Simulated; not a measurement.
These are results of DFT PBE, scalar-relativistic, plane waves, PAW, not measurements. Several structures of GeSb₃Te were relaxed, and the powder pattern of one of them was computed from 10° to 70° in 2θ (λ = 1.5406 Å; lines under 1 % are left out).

Cu Kα1 powder pattern (kinematic, no thermal factors).
```json
{"2θ (°)": "11.20", "relative intensity": "3"}
{"2θ (°)": "20.48", "relative intensity": "4"}
{"2θ (°)": "22.51", "relative intensity": "29"}
{"2θ (°)": "23.40", "relative intensity": "1"}
{"2θ (°)": "29.12", "relative intensity": "2"}
{"2θ (°)": "30.61", "relative intensity": "25"}
{"2θ (°)": "31.29", "relative intensity": "100"}
{"2θ (°)": "34.04", "relative intensity": "9"}
{"2θ (°)": "37.12", "relative intensity": "19"}
{"2θ (°)": "40.06", "relative intensity": "14"}
{"2θ (°)": "41.65", "relative intensity": "35"}
{"2θ (°)": "45.40", "relative intensity": "19"}
{"2θ (°)": "45.95", "relative intensity": "4"}
{"2θ (°)": "47.86", "relative intensity": "15"}
{"2θ (°)": "50.80", "relative intensity": "3"}
{"2θ (°)": "52.57", "relative intensity": "11"}
{"2θ (°)": "54.84", "relative intensity": "9"}
{"2θ (°)": "55.33", "relative intensity": "3"}
{"2θ (°)": "58.41", "relative intensity": "1"}
{"2θ (°)": "59.16", "relative intensity": "9"}
{"2θ (°)": "60.37", "relative intensity": "12"}
{"2θ (°)": "62.57", "relative intensity": "6"}
{"2θ (°)": "63.74", "relative intensity": "6"}
{"2θ (°)": "65.28", "relative intensity": "6"}
{"2θ (°)": "66.58", "relative intensity": "5"}
{"2θ (°)": "67.71", "relative intensity": "3"}
{"2θ (°)": "69.21", "relative intensity": "2"}
{"2θ (°)": "69.58", "relative intensity": "19"}
```

Problem. Which structure gives it?
A.

```cif
data_structure
_symmetry_space_group_name_H-M 'R-3m:H'
_symmetry_Int_Tables_number 166
_cell_length_a 6.5080
_cell_length_b 6.5080
_cell_length_c 13.1971
_cell_angle_alpha 90.000
_cell_angle_beta 90.000
_cell_angle_gamma 120.000
_cell_volume 484.06
loop_
_atom_site_label
_atom_site_type_symbol
_atom_site_symmetry_multiplicity
_atom_site_Wyckoff_symbol
_atom_site_fract_x
_atom_site_fract_y
_atom_site_fract_z
_atom_site_occupancy
Ge1 Ge 3 b 0.33333 0.66667 0.16667 1
Sb1 Sb 9 e 0.16667 0.33333 0.33333 1
Te1 Te 3 a 0.00000 0.00000 0.00000 1
```

B.

```cif
data_structure
_symmetry_space_group_name_H-M 'Pm-3m'
_symmetry_Int_Tables_number 221
_cell_length_a 5.3621
_cell_length_b 5.3621
_cell_length_c 5.3621
_cell_angle_alpha 90.000
_cell_angle_beta 90.000
_cell_angle_gamma 90.000
_cell_volume 154.17
loop_
_atom_site_label
_atom_site_type_symbol
_atom_site_symmetry_multiplicity
_atom_site_Wyckoff_symbol
_atom_site_fract_x
_atom_site_fract_y
_atom_site_fract_z
_atom_site_occupancy
Ge1 Ge 1 b 0.50000 0.50000 0.50000 1
Sb1 Sb 3 c 0.50000 0.50000 0.00000 1
Te1 Te 1 a 0.00000 0.00000 0.00000 1
```

C.

```cif
data_structure
_symmetry_space_group_name_H-M 'P4mm'
_symmetry_Int_Tables_number 99
_cell_length_a 4.3330
_cell_length_b 4.3330
_cell_length_c 7.8940
_cell_angle_alpha 90.000
_cell_angle_beta 90.000
_cell_angle_gamma 90.000
_cell_volume 148.21
loop_
_atom_site_label
_atom_site_type_symbol
_atom_site_symmetry_multiplicity
_atom_site_Wyckoff_symbol
_atom_site_fract_x
_atom_site_fract_y
_atom_site_fract_z
_atom_site_occupancy
Ge1 Ge 1 b 0.50000 0.50000 0.72694 1
Sb1 Sb 1 b 0.50000 0.50000 0.10129 1
Sb2 Sb 2 c 0.00000 0.50000 0.47359 1
Te1 Te 1 a 0.00000 0.00000 0.99249 1
```

Solution. C. Its strongest line, at 2θ = 31.29°, has d = λ/(2 sin θ) = 2.856 Å and is the (1 1 1) reflection of the conventional P4mm cell with a = 4.333 Å, c = 7.894 Å. The others have their strongest lines at 34.6° (A); 28.8° (B).

The cells needn't be stable.
